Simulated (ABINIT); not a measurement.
# RuN (R3m) in ABINIT: equation of state

Aim: energy against volume of RuN in PBE, for its equilibrium volume and stiffness.

All numbers are computed with ABINIT 10.8.3 (patched build); they aren't measurements. Logs are shortened: lines on timing, memory, paths and dates and some standing lists are left out, and cuts for length are marked. The log counts tension as positive stress, the text compression.

### Step 1. The crystal as given

The structure is trigonal, space group R3m (No. 160). The conventional cell has a = 2.765 Å, b = 2.765 Å, c = 9.825 Å, α = 90.00°, β = 90.00°, γ = 120.00°. Ru (site symmetry 3m) has 4 N at 2.00 to 2.07 Å as nearest neighbours. N (site symmetry 3m) is surrounded by 4 Ru at 2.00 to 2.07 Å.

The cell was built by a generator and needn't be a form met in nature.

### Step 2. Equation of state, PBE

run.abi

```
ndtset 7
getwfk -1
scalecart1 3*0.9795861087
scalecart2 3*0.9864848297
scalecart3 3*0.9932883884
scalecart4 3*1.0000000000
scalecart5 3*1.0066227096
scalecart6 3*1.0131594038
scalecart7 3*1.0196128224

pp_dirpath "./"
pseudos "Ru.GGA_PBE-JTH.xml, N.GGA_PBE-JTH.xml"

acell 6.8849668372 6.8849668372 6.8849714719
rprim
     0.3794785955     0.2190912636     0.8988854286
    -0.3794785955     0.2190912636     0.8988854286
     0.0000000000    -0.4381849770     0.8988848235
ntypat 2
znucl 44 7
natom 2
typat 1 2
xred
     0.2190800000     0.2190800000     0.2190800000
     0.4298000000     0.4298000000     0.4298000000

ecut 26.0
pawecutdg 48.0
pawxcdev 0

kptopt 1
ngkpt 11 11 11
nshiftk 1
shiftk 0.0 0.0 0.0

ixc 11

nband 15
occopt 3
tsmear 0.05 eV

nstep 100
tolvrs 1.0e-9

iomode 3
prtwf 1
prtden 0
prteig 0
prtebands 0
enunit 2
```

Potentials or basis: JTH PAW PBE v2.0.

Command:

```sh
> abinit run.abi > log 2>&1
```

run.abo:

```text
.Version 10.8.3 of ABINIT
 DATASET    1 : space group R3 m (#160); Bravais hR (rhombohedral)
================================================================================
 Values of the parameters that define the memory need for DATASET  1.
     intxc =       0    ionmov =       0      iscf =      17    lmnmax =      18
     lnmax =       6     mgfft =      32  mpssoang =       3    mqgrid =    3001
     natom =       2  nloc_mem =       2    nspden =       1   nspinor =       1
    nsppol =       1      nsym =       6    n1xccc =       1    ntypat =       2
    occopt =       3   xclevel =       2
       mpw =         881          nfft =       32768          nkpt =         146
 PAW method is used; the additional fine FFT grid is defined by:
   mgfftf=        45    nfftf =     91125
================================================================================
================================================================================
[... 71 lines left out ...]
 DATASET    7 : space group R3 m (#160); Bravais hR (rhombohedral)
================================================================================
 Values of the parameters that define the memory need for DATASET  7.
     intxc =       0    ionmov =       0      iscf =      17    lmnmax =      18
     lnmax =       6     mgfft =      36  mpssoang =       3    mqgrid =    3001
     natom =       2  nloc_mem =       2    nspden =       1   nspinor =       1
    nsppol =       1      nsym =       6    n1xccc =       1    ntypat =       2
    occopt =       3   xclevel =       2
       mpw =         998          nfft =       46656          nkpt =         146
 PAW method is used; the additional fine FFT grid is defined by:
   mgfftf=        45    nfftf =     91125
================================================================================
================================================================================

--------------------------------------------------------------------------------
------------- Echo of variables that govern the present computation ------------
--------------------------------------------------------------------------------
 -outvars: echo values of preprocessed input variables --------
            acell1     6.7444193859E+00  6.7444193859E+00  6.7444193859E+00 Bohr
            acell2     6.7919168618E+00  6.7919168618E+00  6.7919168618E+00 Bohr
            acell3     6.8387591484E+00  6.8387591484E+00  6.8387591484E+00 Bohr
            acell4     6.8849683820E+00  6.8849683820E+00  6.8849683820E+00 Bohr
            acell5     6.9305655282E+00  6.9305655282E+00  6.9305655282E+00 Bohr
            acell6     6.9755704611E+00  6.9755704611E+00  6.9755704611E+00 Bohr
            acell7     7.0200020441E+00  7.0200020441E+00  7.0200020441E+00 Bohr
              amu      1.01070000E+02  1.40067400E+01
             ecut      2.60000000E+01 Hartree
           enunit           2
           getwfk          -1
                       outvar_i_n : Printing only first  50 k-points.
              ixc          11
           jdtset        1    2    3    4    5    6    7
                       outvar_i_n : Printing only first  50 k-points.
         kptrlatt       11    0    0      0   11    0      0    0   11
          kptrlen1     5.63059829E+01
          kptrlen2     5.67025170E+01
          kptrlen3     5.70935812E+01
          kptrlen4     5.74793603E+01
          kptrlen5     5.78600294E+01
          kptrlen6     5.82357544E+01
          kptrlen7     5.86066928E+01
            natom           2
            nband          15
           ndtset           7
            ngfft1         32      32      32
            ngfft2         32      32      32
            ngfft3         32      32      32
            ngfft4         32      32      32
            ngfft5         32      32      32
            ngfft6         32      32      32
            ngfft7         36      36      36
          ngfftdg          45      45      45
             nkpt         146
            nstep         100
             nsym           6
           ntypat           2
                       prtocc : prtvol=0, do not print more k-points.
           occopt           3
        pawecutdg      4.80000000E+01 Hartree
         pawxcdev           0
           prtden           0
        prtebands           0
           prteig           0
            rprim      3.7947855766E-01  2.1909124176E-01  8.9888544991E-01
                      -3.7947865229E-01  2.1909107787E-01  8.9888544991E-01
                       9.4621458790E-08 -4.3818506439E-01  8.9888478091E-01
          spgroup         160
           tolvrs      1.00000000E-09
           tsmear      1.83746611E-03 Hartree
            typat      1  2
           useylm           1
                       outvars : Printing only first  50 k-points.
           xangst1     1.2839200106E-17 -2.1461211300E-06  2.1085015790E+00
                      -5.5341257286E-17 -4.2103471867E-06  4.1365436309E+00
           xangst2    -5.0945883592E-17 -2.1612351570E-06  2.1233506709E+00
                      -9.3346368383E-17 -4.2399984961E-06  4.1656751795E+00
           xangst3     6.9765884516E-18 -2.1761406982E-06  2.1379949315E+00
                       3.0498553407E-17 -4.2692407892E-06  4.1944048820E+00
           xangst4     6.8154210724E-17 -2.1908447976E-06  2.1524412813E+00
                       7.5054532121E-17 -4.2980878856E-06  4.2227463151E+00
           xangst5     1.0560357952E-17 -2.2053541264E-06  2.1666962749E+00
                       9.3517705506E-17 -4.3265528734E-06  4.2507123377E+00
           xangst6     2.9964767399E-17 -2.2196750089E-06  2.1807661253E+00
                      -6.4711298097E-17 -4.3546481597E-06  4.2783151390E+00
           xangst7     2.1485849144E-17 -2.2338134474E-06  2.1946567299E+00
                      -8.6101007334E-17 -4.3823855199E-06  4.3055662886E+00
            xcart1     2.4262571875E-17 -4.0555811687E-06  3.9844905203E+00
                      -1.0457981973E-16 -7.9564030779E-06  7.8169345702E+00
            xcart2    -9.6273767230E-17 -4.0841425405E-06  4.0125512372E+00
                      -1.7639907109E-16 -8.0124359319E-06  7.8719852188E+00
            xcart3     1.3183841467E-17 -4.1123099310E-06  4.0402248790E+00
                       5.7633913175E-17 -8.0676958572E-06  7.9262764881E+00
            xcart4     1.2879279260E-16 -4.1400966518E-06  4.0675245238E+00
                       1.4183251022E-16 -8.1222089688E-06  7.9798340348E+00
            xcart5     1.9956184320E-17 -4.1675153095E-06  4.0944625575E+00
                       1.7672285133E-16 -8.1760000000E-06  8.0326821582E+00
            xcart6     5.6625203811E-17 -4.1945778554E-06  4.1210507215E+00
                      -1.2228663065E-16 -8.2290923966E-06  8.0848438931E+00
            xcart7     4.0602370466E-17 -4.2212956320E-06  4.1473001599E+00
                      -1.6270732303E-16 -8.2815084108E-06  8.1363411025E+00
             xred      2.1908000000E-01  2.1908000000E-01  2.1908000000E-01
                       4.2980000000E-01  4.2980000000E-01  4.2980000000E-01
            znucl       44.00000    7.00000

================================================================================

 chkinp: Checking input parameters for consistency, jdtset=   1.

 chkinp: Checking input parameters for consistency, jdtset=   2.
[... 40 lines left out ...]
 getcut: wavevector=  0.0000  0.0000  0.0000  ngfft=  45  45  45
         ecut(hartree)=     48.000   => boxcut(ratio)=   2.09251

--- Pseudopotential description ------------------------------------------------
- pspini: atom type   1  psp file is ./Ru.GGA_PBE-JTH.xml
 Pseudopotential format is: paw10
 basis_size (lnmax)=  6 (lmn_size= 18), orbitals=   0   0   1   1   2   2
 Spheres core radius: rc_sph= 2.21046734
 Shapefunction is SIN type: shapef(r)=[sin(pi*r/rshp)/(pi*r/rshp)]**2
 Radius for shape functions =  2.00219127
 Compensation charge density is not taken into account in XC energy/potential

- pspini: atom type   2  psp file is ./N.GGA_PBE-JTH.xml
 Pseudopotential format is: paw10
 basis_size (lnmax)=  4 (lmn_size=  8), orbitals=   0   0   1   1
 Spheres core radius: rc_sph= 1.20497474
 Shapefunction is SIN type: shapef(r)=[sin(pi*r/rshp)/(pi*r/rshp)]**2
 Radius for shape functions =  1.00243812
 Compensation charge density is not taken into account in XC energy/potential

   7.40299211E+02                                ecore*ucvol(ha*bohr**3)
--------------------------------------------------------------------------------

================================================================================

--- !BeginCycle
iteration_state: {dtset: 1, }
solver: {iscf: 17, nstep: 100, nline: 4, wfoptalg: 10, }
tolerances: {tolvrs: 1.00E-09, }
...
[... 1139 lines left out ...]
 getcut: wavevector=  0.0000  0.0000  0.0000  ngfft=  36  36  36
         ecut(hartree)=     26.000   => boxcut(ratio)=   2.23449

 getcut : COMMENT -
  Note that boxcut > 2.2 ; recall that boxcut=Gcut(box)/Gcut(sphere) = 2
  is sufficient for exact treatment of convolution.
  Such a large boxcut is a waste : you could raise ecut
  e.g. ecut=   32.454168 Hartrees makes boxcut=2

 Fine grid specifications (used for densities):

 getcut: wavevector=  0.0000  0.0000  0.0000  ngfft=  45  45  45
         ecut(hartree)=     48.000   => boxcut(ratio)=   2.01036
--------------------------------------------------------------------------------
[... 153 lines left out ...]
-Cartesian components of stress tensor (GPa)         [Pressure= -1.6044E+01 GPa]
- sigma(1 1)=  1.49743804E+01  sigma(3 2)= -3.26557092E-06
- sigma(2 2)=  1.49743804E+01  sigma(3 1)=  0.00000000E+00
- sigma(3 3)=  1.81827084E+01  sigma(2 1)=  0.00000000E+00

== END DATASET(S) ==============================================================
================================================================================

 -outvars: echo values of variables after computation  --------
            acell1     6.7444193859E+00  6.7444193859E+00  6.7444193859E+00 Bohr
            acell2     6.7919168618E+00  6.7919168618E+00  6.7919168618E+00 Bohr
            acell3     6.8387591484E+00  6.8387591484E+00  6.8387591484E+00 Bohr
            acell4     6.8849683820E+00  6.8849683820E+00  6.8849683820E+00 Bohr
            acell5     6.9305655282E+00  6.9305655282E+00  6.9305655282E+00 Bohr
            acell6     6.9755704611E+00  6.9755704611E+00  6.9755704611E+00 Bohr
            acell7     7.0200020441E+00  7.0200020441E+00  7.0200020441E+00 Bohr
           etotal1    -1.0569554579E+02
           etotal2    -1.0569724304E+02
           etotal3    -1.0569818003E+02
           etotal4    -1.0569843856E+02
           etotal5    -1.0569809377E+02
           etotal6    -1.0569721119E+02
           etotal7    -1.0569585127E+02
            fcart1    -6.6904379421E-20 -1.0818684601E-08  1.0629042903E-02
                       6.6904379421E-20  1.0818684601E-08 -1.0629042903E-02
            fcart2     1.9229498466E-18 -6.2918847548E-09  6.1815937421E-03
                      -1.9229498466E-18  6.2918847548E-09 -6.1815937421E-03
            fcart3     7.1418871332E-19 -2.0847867212E-09  2.0482423067E-03
                      -7.1418871332E-19  2.0847867212E-09 -2.0482423067E-03
            fcart4     3.3500028691E-19  1.7895365778E-09 -1.7581676294E-03
                      -3.3500028691E-19 -1.7895365778E-09  1.7581676294E-03
            fcart5    -2.4582467807E-18  5.4168599235E-09 -5.3219072975E-03
                       2.4582467807E-18 -5.4168599235E-09  5.3219072975E-03
            fcart6     1.1545787768E-18  8.8004607286E-09 -8.6461966580E-03
                      -1.1545787768E-18 -8.8004607286E-09  8.6461966580E-03
            fcart7     4.7430390042E-18  1.1951752777E-08 -1.1742249419E-02
                      -4.7430390042E-18 -1.1951752777E-08  1.1742249419E-02
            rprim      3.7947855766E-01  2.1909124176E-01  8.9888544991E-01
                      -3.7947865229E-01  2.1909107787E-01  8.9888544991E-01
                       9.4621458790E-08 -4.3818506439E-01  8.9888478091E-01
           strten1    -6.8024400470E-04 -6.8024400470E-04 -7.8212069568E-04
                       1.0369435532E-10  0.0000000000E+00  0.0000000000E+00
           strten2    -4.1922316966E-04 -4.1922316966E-04 -4.8017888596E-04
                       6.2043282783E-11  0.0000000000E+00  0.0000000000E+00
           strten3    -1.8694361559E-04 -1.8694361559E-04 -2.0962675040E-04
                       2.3087851090E-11  0.0000000000E+00  0.0000000000E+00
           strten4     1.9257994913E-05  1.9257994913E-05  3.2718532584E-05
                      -1.3700705009E-11  0.0000000000E+00  0.0000000000E+00
           strten5     2.0250286190E-04  2.0250286190E-04  2.4961618640E-04
                      -4.7953919908E-11  0.0000000000E+00  0.0000000000E+00
           strten6     3.6506279373E-04  3.6506279373E-04  4.4386755992E-04
                      -8.0210778040E-11  0.0000000000E+00  0.0000000000E+00
           strten7     5.0896884489E-04  5.0896884489E-04  6.1801769783E-04
                      -1.1099449961E-10  0.0000000000E+00  0.0000000000E+00
           xangst1     1.2839200106E-17 -2.1461211300E-06  2.1085015790E+00
                      -5.5341257286E-17 -4.2103471867E-06  4.1365436309E+00
           xangst2    -5.0945883592E-17 -2.1612351570E-06  2.1233506709E+00
                      -9.3346368383E-17 -4.2399984961E-06  4.1656751795E+00
           xangst3     6.9765884516E-18 -2.1761406982E-06  2.1379949315E+00
                       3.0498553407E-17 -4.2692407892E-06  4.1944048820E+00
           xangst4     6.8154210724E-17 -2.1908447976E-06  2.1524412813E+00
                       7.5054532121E-17 -4.2980878856E-06  4.2227463151E+00
           xangst5     1.0560357952E-17 -2.2053541264E-06  2.1666962749E+00
                       9.3517705506E-17 -4.3265528734E-06  4.2507123377E+00
           xangst6     2.9964767399E-17 -2.2196750089E-06  2.1807661253E+00
                      -6.4711298097E-17 -4.3546481597E-06  4.2783151390E+00
           xangst7     2.1485849144E-17 -2.2338134474E-06  2.1946567299E+00
                      -8.6101007334E-17 -4.3823855199E-06  4.3055662886E+00
             xred      2.1908000000E-01  2.1908000000E-01  2.1908000000E-01
                       4.2980000000E-01  4.2980000000E-01  4.2980000000E-01
 Calculation completed.
```

It took 8.3 min on 1 thread of Arm Neoverse V2, shared host; peak memory 0.22 GiB.

Results:

```yaml
Equilibrium_volume: 10.82 Å³/atom
Bulk_modulus_at_fixed_shape_and_positions: 306 GPa
Pressure_derivative_of_the_bulk_modulus: 4.8
```

Energy against volume, from the lowest point:
| volume (Å³/atom) | energy (meV/atom) |
| --- | --- |
| 10.192 | 39.36 |
| 10.409 | 16.27 |
| 10.626 | 3.52 |
| 10.843 | 0.00 |
| 11.060 | 4.69 |
| 11.277 | 16.70 |
| 11.494 | 35.20 |

Caveat: pressures at fixed basis lie under the slope of the energies; the cell was scaled at fixed shape and fractional positions, which overstates the stiffness of a crystal with free parameters, most of all of layers and chains.
